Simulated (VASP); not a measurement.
## Sr (Strontium) under strain

How does the pressure of Sr (Strontium) answer to a change of volume? The bands are shown for each cell. All runs use PBE. Left out of this account: 1 further run (self-consistent run: a reference on another mesh). The start is a cell from a database of measured crystal structures.

Calculated with VASP 6.6.1; PBE; plane waves and PAW (Sr_sv).

### 1. Starting point

The structure is cubic, space group Fm-3m (No. 225). The conventional cell has a = 6.085 Å, b = 6.085 Å, c = 6.085 Å, α = 90.00°, β = 90.00°, γ = 90.00°. Nearest to Sr lie 12 Sr at 4.30 Å.

### 2. Bands, cell as listed

Levels along the symmetry lines show where the bands peak and cross; KPOINTS_OPT computes them in the converged potential. PBE, the usual starting point, adds the gradient of the density.

INCAR

```
SYSTEM = Sr
PREC = Accurate
ENCUT = 400
EDIFF = 1E-06
NELM = 100
ISMEAR = -1
SIGMA = 0.05
LREAL = .FALSE.
ALGO = Normal
GGA = PE
NBANDS = 16
LORBIT = 11
LWAVE = .FALSE.
LCHARG = .FALSE.
KPAR = 2
```

POSCAR

```
Sr
1.0
    0.0000000000      3.0423500000      3.0423500000
    3.0423500000      0.0000000000      3.0423500000
    3.0423500000      3.0423500000      0.0000000000
Sr
1
Direct
    0.0000000000      0.0000000000      0.0000000000
```

KPOINTS

```
Automatic mesh
0
Gamma
11 11 11
0 0 0
```

KPOINTS_OPT

```
Line mode
16
Line-mode
Reciprocal
  0.00000000   0.00000000   0.00000000 GAMMA
  0.50000000   0.00000000   0.50000000 X

  0.50000000   0.00000000   0.50000000 X
  0.50000000   0.25000000   0.75000000 W

  0.50000000   0.25000000   0.75000000 W
  0.37500000   0.37500000   0.75000000 K

  0.37500000   0.37500000   0.75000000 K
  0.00000000   0.00000000   0.00000000 GAMMA

  0.00000000   0.00000000   0.00000000 GAMMA
  0.50000000   0.50000000   0.50000000 L

  0.50000000   0.50000000   0.50000000 L
  0.62500000   0.25000000   0.62500000 U

  0.62500000   0.25000000   0.62500000 U
  0.50000000   0.25000000   0.75000000 W

  0.50000000   0.25000000   0.75000000 W
  0.50000000   0.50000000   0.50000000 L

  0.50000000   0.50000000   0.50000000 L
  0.37500000   0.37500000   0.75000000 K

  0.62500000   0.25000000   0.62500000 U
  0.50000000   0.00000000   0.50000000 X
```

PAW data sets: Sr_sv (PBE family, release 64).

The run is started by

```bash
$ mpirun -np 2 vasp_std
```

The program printed:

```text
[banner, memory and clock lines left out]
running    2 mpi-ranks, on    1 nodes
 distrk:  each k-point on    1 cores,    2 groups
 distr:  one band on    1 cores,    1 groups

 POSCAR found type information on POSCAR Sr
 POSCAR found :  1 types and       1 ions
 LDA part: xc-table for (Slater+PW92), standard interpolation
 POSCAR, INCAR and KPOINTS ok, starting setup
 FFT: planning ... GRIDC
 FFT: planning ... GRID_SOFT
 FFT: planning ... GRID
 WAVECAR not read
 entering main loop
       N       E                     dE             d eps       ncg     rms          rms(c)
DAV:   1     0.299598912918E+02    0.29960E+02   -0.39007E+03  1792   0.437E+02
DAV:   2    -0.439905481666E+00   -0.30400E+02   -0.29591E+02  2392   0.110E+02
DAV:   3    -0.160545223427E+01   -0.11655E+01   -0.11582E+01  2416   0.152E+01
DAV:   4    -0.163989044232E+01   -0.34438E-01   -0.34419E-01  2432   0.203E+00
DAV:   5    -0.164037049932E+01   -0.48006E-03   -0.48005E-03  2496   0.187E-01    0.111E+01
DAV:   6    -0.164114546060E+01   -0.77496E-03   -0.63910E-03  2240   0.606E-01    0.626E+00
DAV:   7    -0.164179198246E+01   -0.64652E-03   -0.10856E-02  2024   0.780E-01    0.277E-01
DAV:   8    -0.164175588222E+01    0.36100E-04   -0.99427E-04  2800   0.143E-01    0.556E-02
DAV:   9    -0.164177391618E+01   -0.18034E-04   -0.11966E-05  2000   0.224E-02    0.254E-02
DAV:  10    -0.164178815560E+01   -0.14239E-04   -0.42982E-06  2440   0.114E-02    0.307E-03
DAV:  11    -0.164178752959E+01    0.62601E-06   -0.19877E-07  1152   0.250E-03
   1 F= -.16417875E+01 E0= -.16363162E+01  d E =-.109426E-01
 Start KPOINTS_OPT (optional k-point list driver)
k-point batch [1-56\160]
       N       E                     dE             ncg
DAV:   1    -0.792711651195E+04   -0.22294E+05     1792
DAV:   2    -0.956443040154E+04   -0.16373E+04     2464
DAV:   3    -0.962271926151E+04   -0.58289E+02     2456
DAV:   4    -0.962368536295E+04   -0.96610E+00     2288
DAV:   5    -0.962369963039E+04   -0.14267E-01     2432
DAV:   6    -0.962369986218E+04   -0.23178E-03     2200
DAV:   7    -0.962369986749E+04   -0.53158E-05     1640
DAV:   8    -0.962369986764E+04   -0.14753E-06     1384
[...]
k-point batch [113-160\160]
       N       E                     dE             ncg
DAV:   1    -0.441183458027E+04   -0.20424E+05     1544
DAV:   2    -0.581743086008E+04   -0.14056E+04     2104
DAV:   3    -0.586847044652E+04   -0.51040E+02     2080
DAV:   4    -0.586973074734E+04   -0.12603E+01     2056
DAV:   5    -0.586977328335E+04   -0.42536E-01     2088
DAV:   6    -0.586977444167E+04   -0.11583E-02     1984
DAV:   7    -0.586977448274E+04   -0.41074E-04     1584
DAV:   8    -0.586977448418E+04   -0.14347E-05     1472
DAV:   9    -0.586977448424E+04   -0.59247E-07     1248
```

Wall time 74 s (2 MPI ranks of AMD EPYC 7R43, shared host); peak memory 0.29 GiB.

Lines that name or quote the potential files are left out of all logs, and their timing lines are given in words.

From OUTCAR (step 2):

```text
ion  position               nearest neighbor table
   1  0.000  0.000  0.000-

  LATTYP: Found a face centered cubic cell.
 ALAT       =     6.0847000000

 Subroutine GETGRP returns: Found 48 space group operations
 (whereof 48 operations were pure point group operations)

The static configuration has the point symmetry O_h .

 Found     56 irreducible k-points:

   k-points           NKPTS =     56   k-points in BZ     NKDIM =     56   number of bands    NBANDS=     16

   dimension x,y,z NGX =    28 NGY =   28 NGZ =   28
   dimension x,y,z NGXF=    56 NGYF=   56 NGZF=   56

   ENCUT  =  400.0 eV  29.40 Ry    5.42 a.u.   7.02  7.02  7.02*2*pi/ulx,y,z

   NELECT =      10.0000    total number of electrons

 k-points in reciprocal lattice and weights: Automatic mesh
   0.00000000  0.00000000  0.00000000       0.001
   0.09090909  0.00000000  0.00000000       0.006
   0.18181818  0.00000000  0.00000000       0.006
   0.27272727  0.00000000  0.00000000       0.006
   0.36363636  0.00000000  0.00000000       0.006
   0.45454545  0.00000000  0.00000000       0.006
   0.09090909  0.09090909  0.00000000       0.005
   0.18181818  0.09090909  0.00000000       0.018
   0.27272727  0.09090909  0.00000000       0.018
[...]
-0.36363636  0.45454545  0.18181818       0.018
  -0.27272727  0.45454545  0.18181818       0.018

 average (electrostatic) potential at core
       1 -41.1569

 E-fermi :   1.5027

 k-point     1 :       0.0000    0.0000    0.0000
  band No.  band energies     occupation
      1     -35.1661      2.00000
      2     -17.0558      2.00000
      3     -17.0558      2.00000
      4     -17.0558      2.00000
      5      -2.1077      2.00000
      6       3.8193      0.00000
      7       3.8193      0.00000
      8       3.8193      0.00000
      9       5.2475      0.00000
     10       5.2475      0.00000
    ...

 k-point     2 :       0.0909    0.0000    0.0000
  band No.  band energies     occupation
      1     -35.1651      2.00000
      2     -17.0705      2.00000
      3     -17.0578      2.00000
      4     -17.0578      2.00000
      5      -1.9778      2.00000
      6       3.6184      0.00000
      7       3.8798      0.00000
      8       3.8798      0.00000
      9       5.1681      0.00000
     10       5.1681      0.00000
    ...

 k-point     3 :       0.1818    0.0000    0.0000
  band No.  band energies     occupation
      1     -35.1625      2.00000
      2     -17.1093      2.00000
      3     -17.0631      2.00000
      4     -17.0631      2.00000
      5      -1.6022      2.00000
      6       3.1547      0.00000
      7       3.9829      0.00000
      8       3.9829      0.00000
      9       5.0803      0.00000
     10       5.0803      0.00000
    ...

  Total       -0.1110106     -0.1110106     -0.1110106      0.0000000      0.0000000     -0.0000000
  in kB       -3.1580399     -3.1580399     -3.1580399      0.0000000      0.0000000     -0.0000000
  external PRESSURE =      -3.1580399 kB  Pullay stress =       0.0000000 kB

  energy-cutoff  :      400.00
  volume of cell :       56.32
      direct lattice vectors                 reciprocal lattice vectors
     0.000000000  3.042350000  3.042350000    -0.164346640  0.164346640  0.164346640
     3.042350000  0.000000000  3.042350000     0.164346640 -0.164346640  0.164346640
     3.042350000  3.042350000  0.000000000     0.164346640  0.164346640 -0.164346640

 POSITION                                       TOTAL-FORCE (eV/Angst)
 -----------------------------------------------------------------------------------
      0.00000      0.00000      0.00000        -0.000000     -0.000000      0.000000
 -----------------------------------------------------------------------------------
    total drift:                               -0.000000     -0.000000     -0.000000

  FREE ENERGIE OF THE ION-ELECTRON SYSTEM (eV)
  ---------------------------------------------------
  free  energy   TOTEN  =        -1.6417875296 eV

  energy  without entropy=       -1.6308449657  energy(sigma->0) =       -1.63631625

 total charge
# of ion       s       p       d       tot
------------------------------------------
    1        2.063   5.708   0.126   7.897

[... 3 further parts left out ...]
```

The k-mesh is coarse for a metal.

This step gave:

```yaml
scf_cycles: 11
electrons: 10
bands: 16
irreducible_k_points: 56
symmetry_operations: 48
free_energy_toten: -1.642 eV
energy_at_zero_smearing: -1.636 eV
fermi_energy: 1.503 eV
pressure: -0.3158 GPa
metallic: yes
```

Electronic bands along the path, in eV, zero at the Fermi level; # counts the bands kept:

```
          point     #1    #2    #3    #4    #5
              Γ  -3.61  2.32  2.32  2.32  3.74
0.47 of the way  -2.54  1.22  2.24  2.89  2.89
              X  -0.62  0.36  1.00  4.76  5.05
0.47 of the way  -0.37  0.42  0.89  3.31  5.05
              W   0.08  0.62  0.62  2.19  5.06
0.53 of the way  -0.02  0.36  0.75  2.70  4.47
              K  -0.08  0.23  0.81  3.36  3.77
0.53 of the way  -2.41  1.20  2.01  2.92  2.96
              Γ  -3.61  2.32  2.32  2.32  3.74
0.53 of the way  -2.57  1.15  2.44  2.44  3.76
              L  -1.11  0.04  2.16  2.16  4.76
0.53 of the way  -0.55  0.01  1.41  2.61  4.44
              U  -0.08  0.23  0.81  3.36  3.77
0.53 of the way  -0.01  0.39  0.74  2.60  4.59
              W   0.08  0.62  0.62  2.19  5.06
0.53 of the way  -0.53  0.01  1.41  2.57  4.30
              L  -1.11  0.04  2.16  2.16  4.76
0.53 of the way  -0.55  0.01  1.41  2.61  4.44
              K  -0.08  0.23  0.81  3.36  3.77
      jump to U  -0.08  0.23  0.81  3.36  3.77
0.47 of the way  -0.45  0.38  0.93  3.99  4.27
              X  -0.62  0.36  1.00  4.76  5.05
```

The electronic bands as a text plot (rows in eV, shown from -3.6 to 5.7 only):

```
    5.5 |        * ****                  *****   ***   *** *  * *
    5.1 |        ******     *                    ******   *    **
    4.7 |      ***     **  * *           ********     ********* *
    4.3 |    ** * *      **             *    *  *  ***     *   *
    3.9 |****  *        ****  *****   **      **            ****
    3.5 |**        *        *   ** ***                        *
    3.1 |  * **         ***  ***              **             *
    2.8 |   *       *  *   *****             *  *   **     **
    2.4 |****        **       ***********  **    ***  ** **
    2.0 | ** *                  *   *    ***           ****
    1.6 |   * *              * *     *      *         *    *
    1.2 |    * **           ***       *      *       *      *
    0.8 |     *  ************          *      **** **        ****
    0.4 |      ********** *             *       ****          ***
    0.1 |            *****               *********************
   -0.3 |          **     *                  *              * **
   -0.7 |       ***                         *        **   **    *
   -1.1 |                  *             ***           ***
   -1.5 |      *            *           *
   -1.9 |     *
   -2.3 |    *               *         *
   -2.6 |   *                 *       *
   -3.0 |                      *     *
   -3.4 |***                    *****
         Γ       X    W  K        Γ      L     U  W     L   K|U X
```

There is no gap at this level.

Of the bands kept, 2 cross the Fermi level on this path.

### 3. Bands, volume times 1.04

The cell is expanded evenly, with fractional positions held.

INCAR is that of step 2.

POSCAR

```
Sr
1.0
    0.0000000000      3.0823855122      3.0823855122
    3.0823855122      0.0000000000      3.0823855122
    3.0823855122      3.0823855122      0.0000000000
Sr
1
Direct
    0.0000000000      0.0000000000      0.0000000000
```

KPOINTS is that of step 2.

KPOINTS_OPT is that of step 2.

The run is started by

```bash
$ mpirun -np 2 vasp_std
```

The program printed:

```text
[... set-up lines as in an earlier step ...]
 entering main loop
       N       E                     dE             d eps       ncg     rms          rms(c)
DAV:   1     0.275334179320E+02    0.27533E+02   -0.38817E+03  1808   0.437E+02
DAV:   2    -0.485462774153E+00   -0.28019E+02   -0.27317E+02  2416   0.107E+02
DAV:   3    -0.161087621555E+01   -0.11254E+01   -0.11173E+01  2472   0.145E+01
DAV:   4    -0.163159175535E+01   -0.20716E-01   -0.20701E-01  2384   0.167E+00
DAV:   5    -0.163190003255E+01   -0.30828E-03   -0.30827E-03  2464   0.158E-01    0.108E+01
DAV:   6    -0.163372358204E+01   -0.18235E-02   -0.65873E-03  2152   0.611E-01    0.608E+00
DAV:   7    -0.163483068815E+01   -0.11071E-02   -0.11160E-02  2016   0.791E-01    0.282E-01
DAV:   8    -0.163480423531E+01    0.26453E-04   -0.10375E-03  2744   0.147E-01    0.547E-02
DAV:   9    -0.163482701305E+01   -0.22778E-04   -0.16781E-05  2000   0.243E-02    0.250E-02
DAV:  10    -0.163483797960E+01   -0.10967E-04   -0.50122E-06  2520   0.116E-02    0.283E-03
DAV:  11    -0.163483766292E+01    0.31668E-06   -0.22621E-07  1184   0.254E-03
   1 F= -.16348377E+01 E0= -.16290568E+01  d E =-.115618E-01
 Start KPOINTS_OPT (optional k-point list driver)
k-point batch [1-56\160]
       N       E                     dE             ncg
DAV:   1    -0.803125501651E+04   -0.21939E+05     1800
DAV:   2    -0.966372821799E+04   -0.16325E+04     2472
DAV:   3    -0.972614214951E+04   -0.62414E+02     2456
DAV:   4    -0.972720085095E+04   -0.10587E+01     2224
DAV:   5    -0.972721261434E+04   -0.11763E-01     2432
DAV:   6    -0.972721271978E+04   -0.10544E-03     2248
DAV:   7    -0.972721272243E+04   -0.26518E-05     1712
DAV:   8    -0.972721272253E+04   -0.10221E-06     1312
[...]
k-point batch [113-160\160]
       N       E                     dE             ncg
DAV:   1    -0.449422216525E+04   -0.20363E+05     1544
DAV:   2    -0.592478889628E+04   -0.14306E+04     2136
DAV:   3    -0.597417259314E+04   -0.49384E+02     2032
DAV:   4    -0.597558011728E+04   -0.14075E+01     2168
DAV:   5    -0.597559411087E+04   -0.13994E-01     2040
DAV:   6    -0.597559424300E+04   -0.13213E-03     2096
DAV:   7    -0.597559424562E+04   -0.26159E-05     1520
DAV:   8    -0.597559424570E+04   -0.85651E-07     1376
```

The job ended after 72 s (2 MPI ranks; peak memory 0.3 GiB; 2.3 min of CPU time).

OUTCAR, selected parts (step 3):

```text
  LATTYP: Found a face centered cubic cell.
 ALAT       =     6.1647710244

The static configuration has the point symmetry O_h .

 Found     56 irreducible k-points:

   ENCUT  =  400.0 eV  29.40 Ry    5.42 a.u.   7.11  7.11  7.11*2*pi/ulx,y,z

   NELECT =      10.0000    total number of electrons

 E-fermi :   1.3666

 k-point     1 :       0.0000    0.0000    0.0000
  band No.  band energies     occupation
      1     -35.3750      2.00000
      2     -17.2698      2.00000
      3     -17.2698      2.00000
      4     -17.2698      2.00000
      5      -2.1766      2.00000
      6       3.6459      0.00000
      7       3.6459      0.00000
      8       3.6459      0.00000
      9       5.0141      0.00000
     10       5.0141      0.00000
    ...

 k-point     2 :       0.0909    0.0000    0.0000
  band No.  band energies     occupation
      1     -35.3742      2.00000
      2     -17.2824      2.00000
      3     -17.2716      2.00000
      4     -17.2716      2.00000
      5      -2.0514      2.00000
      6       3.4524      0.00000
      7       3.7039      0.00000
      8       3.7039      0.00000
      9       4.9392      0.00000
     10       4.9392      0.00000
    ...

  Total       -0.2577620     -0.2577620     -0.2577620      0.0000000      0.0000000     -0.0000000
  in kB       -7.0508047     -7.0508047     -7.0508047      0.0000000      0.0000000     -0.0000000
  external PRESSURE =      -7.0508047 kB  Pullay stress =       0.0000000 kB

  energy-cutoff  :      400.00
  volume of cell :       58.57
      direct lattice vectors                 reciprocal lattice vectors
     0.000000000  3.082385512  3.082385512    -0.162212026  0.162212026  0.162212026
     3.082385512  0.000000000  3.082385512     0.162212026 -0.162212026  0.162212026
     3.082385512  3.082385512  0.000000000     0.162212026  0.162212026 -0.162212026

 POSITION                                       TOTAL-FORCE (eV/Angst)
 -----------------------------------------------------------------------------------
      0.00000      0.00000      0.00000         0.000000      0.000000      0.000000
 -----------------------------------------------------------------------------------
    total drift:                               -0.000000     -0.000000     -0.000000

  FREE ENERGIE OF THE ION-ELECTRON SYSTEM (eV)
  ---------------------------------------------------
  free  energy   TOTEN  =        -1.6348376629 eV

  energy  without entropy=       -1.6232758725  energy(sigma->0) =       -1.62905677

 total charge
# of ion       s       p       d       tot
------------------------------------------
    1        2.062   5.708   0.118   7.888

[... 5 parts as in an earlier step ...]

[... 5 further parts left out ...]
```

This step gave:

| Property | Result |
| --- | --- |
| free energy (TOTEN) | -1.635 eV |
| energy at zero smearing | -1.629 eV |
| Fermi energy | 1.367 eV |
| pressure | -0.7051 GPa |

Electronic bands along the path, in eV, zero at the Fermi level; # counts the bands kept:

```
          point     #1     #2    #3    #4    #5
              Γ  -3.54   2.28  2.28  2.28  3.65
0.53 of the way  -2.22   1.04  1.93  2.99  2.99
              X  -0.57   0.40  0.93  4.62  4.89
0.53 of the way  -0.26   0.46  0.81  2.98  4.90
              W   0.11   0.61  0.61  2.10  4.90
0.47 of the way   0.02   0.40  0.71  2.51  4.41
              K  -0.05   0.24  0.77  3.28  3.61
0.47 of the way  -2.07   1.05  1.75  2.78  3.07
              Γ  -3.54   2.28  2.28  2.28  3.65
0.53 of the way  -2.54   1.14  2.40  2.40  3.66
              L  -1.08   0.00  2.13  2.13  4.61
0.53 of the way  -0.54  -0.01  1.40  2.56  4.28
              U  -0.05   0.24  0.77  3.28  3.61
0.47 of the way   0.01   0.36  0.72  2.61  4.30
              W   0.11   0.61  0.61  2.10  4.90
0.47 of the way  -0.37   0.00  1.25  2.59  4.04
              L  -1.08   0.00  2.13  2.13  4.61
0.47 of the way  -0.66  -0.01  1.53  2.47  4.41
              K  -0.05   0.24  0.77  3.28  3.61
      jump to U  -0.05   0.24  0.77  3.28  3.61
0.47 of the way  -0.41   0.40  0.87  3.88  4.09
              X  -0.57   0.40  0.93  4.62  4.89
```

The electronic bands as a text plot (rows in eV, shown from -3.5 to 5.4 only):

```
    5.2 |        ******                  *****   ****  *****   **
    4.8 |        ******     *                    *******       **
    4.4 |      ***     *** * *          *********  *  ********* *
    4.1 |   ***   *       *   *        *     *  *   **         *
    3.7 |***   *        ****   ****** *       **            ***
    3.3 | *   *    *        *   *    *         *             **
    3.0 |  * *          ***  ***              *             *
    2.6 |  **       *  *   ** **     **     **  *   **     *
    2.2 |**          **       *******  *****     ***  *****
    1.8 | ** **              *  *   *      *          ** **
    1.5 |   *                 **     *      *        *     *
    1.1 |    * ***         ***        *      *      *       *   *
    0.7 |     **  ***********          *      ******         ***
    0.4 |       *****  ****             *      *** *         ****
    0.0 |           ******               *********************
   -0.4 |        ***      *                  *       *     *  ***
   -0.8 |       *                          **         *   *
   -1.1 |      *           *             **            ***
   -1.5 |                   *           *
   -1.9 |     *                        *
   -2.2 |    *               *
   -2.6 |   *                 *       *
   -3.0 |                      *     *
   -3.4 |***                    *****
         Γ       X    W  K        Γ      L     U  W     L   K|U X
```

 The pressure is -0.71 GPa.

Of the bands kept, 2 cross the Fermi level on this path.

[end of part 1 of 3]

[Lines on the potential files, build, host, timing and source positions are cut from VASP's logs without a mark.]

[Logs are printed without paths, hosts, clocks, repeated set-up lines and the standing remarks that a program may print on its own settings, such as how far it seeks lower states.]

[Hosts, paths, dates, database ids (printed as entryN), source tags and the programs' standing remarks are cut or masked in the printed files.]

[A measured line is paired with the nearest computed mode of its activity, which favours agreement.]

[In band tables of VASP the shares of atoms and orbitals are scaled to a sum of 1 inside the atoms' spheres.]
